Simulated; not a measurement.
Ge started on a N site in wurtzite AlN, 96 atoms, charge +1

Theory: DFT, PBEsol, PAW, plane waves.

Command:

```sh
dft run in.yaml --threads 8 --pin off --max-ram 118750MiB --runs-dir r --events-out ev --progress --plain --backend cuda --devices 0, --max-vram 170GiB
```

The input less its lattice and atoms:

```yaml
crystal:
  symmetry: { detect: false }
kpoints:
  mp_grid: { grid: [1, 1, 1], shift: [0.25, 0.25, 0.25] }
hamiltonian:
  xc: pbesol
total_charge: 1
scf:
  occupations: { method: fermi_dirac, width: 0.01 }
relax:
  f_tol: 0.03
  max_steps: 80
  escape_saddle: false
  adjacent_minimum: "off"
output:
  forces: true
  eigenvalues: true
  populations: true
  charged_corrections: { epsilon: 8.5 }
```

Start:

```xyz
96
Lattice="9.3414 0.0000 0.0000 0.0000 10.7866 0.0000 0.0000 0.0000 9.9671" Properties=species:S:1:pos:R:3 pbc="T T T"
Al    1.5354    0.9140    2.4586
Al    1.5646    0.9208    7.4805
Al    9.3343    3.6335    2.4974
Al    9.3367    3.5671    7.4421
Al    4.6686    0.9222    2.4580
Al    4.6565    0.9140    7.4424
Al    3.1043    3.5921    2.4642
Al    3.1239    3.5554    7.4898
Al    1.5798    6.3056    2.5017
Al    1.5816    6.2712    7.4467
Al    9.2943    9.0084    2.4921
Al    9.3079    8.9928    7.4742
Al    7.7940    0.9403    2.4907
Al    7.7862    0.8788    7.4633
Al    6.1940    3.6007    2.4826
Al    6.2509    3.5674    7.4385
Al    4.6748    6.3008    2.4655
Al    4.6934    6.3232    7.4760
Al    3.1169    8.9510    2.5177
Al    3.1137    9.0043    7.4420
Al    7.7689    6.3072    2.4857
Al    7.8071    6.3185    7.4690
Al    6.2207    8.9860    2.4846
Al    6.2246    8.9748    7.4590
Al    9.3257    1.7934    4.9809
Al    0.0171    1.8093    9.9459
Al    3.1049    1.8017    4.9603
Al    3.1309    1.8033    9.9429
Al    1.5695    4.5106    4.9683
Al    1.5576    4.4827    0.0010
Al    0.0156    7.1653    5.0046
Al    9.3385    7.2405    0.0015
Al    6.2499    1.8079    5.0069
Al    6.2266    1.7814    9.9454
Al    4.6782    4.4998    4.9658
Al    4.6437    4.4886    9.9451
Al    3.1302    7.2115    5.0010
Al    3.1192    7.2048    0.0034
Al    1.5229    9.8743    4.9545
Al    1.5614    9.8973    0.0153
Al    7.7663    4.5315    4.9764
Al    7.7449    4.4891    9.9218
Al    6.2580    7.2176    4.9477
Al    6.2452    7.1849    0.0090
Al    4.6414    9.9078    4.9750
Al    4.6740    9.9028    9.9598
Al    7.7744    9.9028    4.9778
Al    7.8099    9.9002    9.9524
N     9.3366    1.8023    1.8818
N     0.0134    1.7946    6.8817
N     3.0937    1.7558    1.8910
N     3.1317    1.7938    6.9095
N     1.5426    4.5093    1.8857
N     1.5276    4.4467    6.8755
N     0.0233    7.1973    1.8775
N     9.3192    7.2220    6.8876
N     6.2334    1.7888    1.8971
N     6.2099    1.8140    6.8772
N     4.7001    4.4953    1.8864
N     4.6519    4.4749    6.8807
N     3.1207    7.1804    1.8814
N     3.1378    7.1785    6.8621
N     1.5569    9.8924    1.9051
N     1.5947    9.8792    6.8424
N     7.7782    4.5129    1.8554
N     7.7584    4.4624    6.8758
N     6.2267    7.2182    1.8715
N     6.1872    7.1265    6.8206
N     4.6717    9.8907    1.8940
N     4.6677    9.8621    6.8846
N     7.8164    9.8933    1.8853
N     7.7826    9.8826    6.8928
N     1.5485    0.9190    4.4162
N     1.5698    0.9017    9.3827
N     9.3330    3.6120    4.3850
N     9.3351    3.5775    9.3424
N     4.6508    0.9002    4.4033
N     4.6182    0.9249    9.3783
N     3.1554    3.5934    4.3697
N     3.1281    3.5659    9.3934
N     1.5476    6.2902    4.3676
N     1.5381    6.2886    9.3281
N     0.0144    8.9849    4.3912
N     0.0225    8.9973    9.3690
N     7.7936    0.8963    4.3878
N     7.7766    0.8689    9.3945
N     6.2131    3.6388    4.3791
N     6.2373    3.5901    9.3933
N     4.6799    6.3120    9.3605
N     3.0978    9.0044    4.3537
N     3.1226    9.0124    9.3579
N     7.7635    6.2927    4.3659
N     7.8070    6.3041    9.3609
N     6.2353    8.9700    4.3897
N     6.2098    8.9888    9.3868
Ge    4.6912    6.3140    4.3890
```

Steps:

```
 step  energy less the first (eV)  largest force component (eV/Å)
start                       0.000                          10.666
    1                      -6.344                           4.408
    2                      -8.545                           1.200
    3                      -8.881                           0.418
    4                      -8.917                           0.564
    5                      -8.979                           0.147
    6                      -8.992                           0.078
    7                      -8.997                           0.094
    8                      -8.999                           0.061
    9                      -9.000                           0.041
   10                      -9.001                           0.029
```

End:

```
Al N Ge
1.0
     9.34145    0.00000    0.00000
     0.00000   10.78657    0.00000
     0.00000    0.00000    9.96706
Al N Ge
48 47 1
Cartesian
  1.5488 0.8913 2.4852
  1.5369 0.9041 7.4851
  9.3374 3.6020 2.4893
  9.3283 3.6028 7.4706
  4.6724 0.8938 2.4867
  4.6649 0.9072 7.4730
  3.1161 3.5683 2.4675
  3.0555 3.5672 7.4679
  1.5870 6.2806 2.5161
  1.5091 6.2767 7.5349
  0.0103 8.9885 2.4946
  9.3380 8.9949 7.4891
  7.7999 0.9080 2.4792
  7.7901 0.9131 7.4757
  6.2163 3.5774 2.4679
  6.2541 3.5718 7.4463
  4.8253 6.2085 1.7978
  4.6578 6.2984 7.4584
  3.1342 8.9840 2.5196
  3.1035 9.0498 7.5370
  7.7969 6.3070 2.4722
  7.8066 6.2774 7.4547
  6.2576 8.9988 2.4673
  6.2287 9.0558 7.4721
  9.3357 1.8454 4.9781
  0.0020 1.8059 9.9639
  3.0613 1.7134 4.9768
  3.1033 1.7752 0.0002
  1.5356 4.5000 4.9795
  1.5503 4.4801 0.0192
  9.3216 7.2087 4.9845
  0.0082 7.1904 0.0264
  6.2312 1.7558 4.9673
  6.2396 1.7842 9.9630
  4.5614 4.1814 5.0443
  4.6706 4.3699 9.8269
  2.8716 7.3430 5.2159
  3.0903 7.2133 9.9174
  1.5114 9.9242 4.9968
  1.5487 9.8937 0.0256
  7.7468 4.5092 4.9605
  7.7880 4.4898 9.9589
  6.4203 7.4401 5.0468
  6.3365 7.2559 9.8273
  4.6645 9.8958 4.9827
  4.6832 9.9059 0.0216
  7.8364 9.9755 4.9800
  7.8072 9.9073 0.0014
  0.0077 1.8104 1.8932
  9.3387 1.8150 6.8813
  3.1084 1.7700 1.8930
  3.0987 1.7805 6.8760
  1.5666 4.4936 1.9173
  1.5395 4.5092 6.8814
  0.0380 7.1860 1.9222
  9.3406 7.2031 6.8809
  6.2360 1.7798 1.8960
  6.2237 1.7833 6.8645
  4.6746 4.3555 1.7257
  4.6515 4.4707 6.9205
  3.1786 7.1624 1.9308
  3.0601 7.2284 7.0590
  1.5724 9.8700 1.9177
  1.5453 9.8960 6.8989
  7.7712 4.5030 1.9014
  7.7760 4.4995 6.8540
  6.3605 7.2580 1.7252
  6.2357 7.2216 6.9248
  4.6833 9.8759 1.9185
  4.6570 9.8961 6.8839
  7.8132 9.9020 1.8948
  7.7994 9.9073 6.8774
  1.5016 0.8898 4.3832
  1.5466 0.8894 9.3807
  9.3126 3.6325 4.3853
  0.0003 3.6008 9.3738
  4.6536 0.8968 4.3891
  4.6716 0.9046 9.3746
  3.0075 3.4711 4.3750
  3.0672 3.5611 9.3402
  1.5132 6.3120 4.4193
  1.5538 6.2785 9.4200
  9.3330 8.9945 4.3998
  0.0068 8.9790 9.3872
  7.8081 0.9472 4.3765
  7.7969 0.9047 9.3702
  6.2031 3.5573 4.3854
  6.2696 3.5639 9.3237
  4.7030 6.2771 9.4606
  3.0667 9.0400 4.4260
  3.1209 9.0144 9.4228
  7.7764 6.3229 4.3890
  7.8354 6.2718 9.3320
  6.2896 9.1405 4.3755
  6.2392 9.0492 9.3438
  4.6151 6.3132 4.1210
```

The calculation finished and met its thresholds.

Time: 8.6 s of wall time on one NVIDIA GB200 with 8 processor threads, on a host shared with other runs; peak host memory 1.9 GiB.

Task: How much energy did the relaxation gain, and which atom moved most?

Result: 9.00 eV in 10 steps, from a start with small random displacements; atom 17 (Al) moved 0.69 Å, the median atom 0.05 Å (drift of the whole cell removed).

The run had no spin, and a state with a moment may lie lower. The one k point has no symmetry partners, which can distort the end along one axis.
